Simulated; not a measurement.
Zn3CdTe4 as one 8-atom ordering (P-43m) on the zincblende lattice, relaxed with r2SCAN. It is cubic, P-43m (No. 215); conventional cell a = 6.226 Å, 30.17 Å³ an atom. Zn is surrounded by 4 Te at 2.66 Å; Te is surrounded by 3 Zn at 2.66 Å and 1 Cd at 2.80 Å; Cd is surrounded by 4 Te at 2.80 Å.

```
Zn Te Cd
1.0
     6.22598    0.00000    0.00000
     0.00000    6.22598    0.00000
     0.00000    0.00000    6.22598
Zn Te Cd
3 4 1
Direct
  0.50000 0.00000 0.00000
  0.00000 0.50000 0.00000
  0.00000 0.00000 0.50000
  0.75964 0.24036 0.24036
  0.24036 0.75964 0.24036
  0.24036 0.24036 0.75964
  0.75964 0.75964 0.75964
  0.50000 0.50000 0.50000
```

The questions ask for values computed with a plane-wave code on this geometry. All values are calculated for a non-magnetic cell, which may be hypothetical.

Task: Is there a gap with PBE, and of what kind?

Result: With PBE the gap is 1.00 eV and direct, at Γ.

Task: What does PBE+SOC give for the gap (4×4×4 mesh)?

Result: With PBE+SOC the gap is 0.73 eV and direct, at Γ. The gap differs by -0.27 eV from PBE's.

Task: How does the gap change from PBE to r2SCAN (4×4×4)?

Result: The r2SCAN gap is direct at Γ: 1.54 eV. The gap differs by +0.53 eV from PBE's.

Task: What do these levels agree on?

Result: For gaps to 0.1 eV, spin-orbit coupling (up to 0.273 eV on PBE's least or direct gap) has to be included. Among these functionals the gap stays direct.

Only the levels marked +SOC include spin-orbit coupling.

Run but not listed, since they were read on a mesh alone, on too coarse a mesh, or into states of the vacuum: HSE06, PBE0.

Timing: 5 timed runs behind this (inputs of 8 atoms) took 5.8 to 45 s of wall time each (median 21 s), on 2 threads of AMD EPYC 7R13 (Zen 3), plus one NVIDIA H100 GPU for one of the runs. Among them: r2SCAN single point, 14 s on 2 threads; PBE band structure, 21 s on 2 threads; PBE relaxation, 27 s on 2 threads; r2SCAN relaxation, 45 s on 2 threads. This isn't a like-for-like benchmark. The hosts were shared, so the times are rough. The program was a development build.
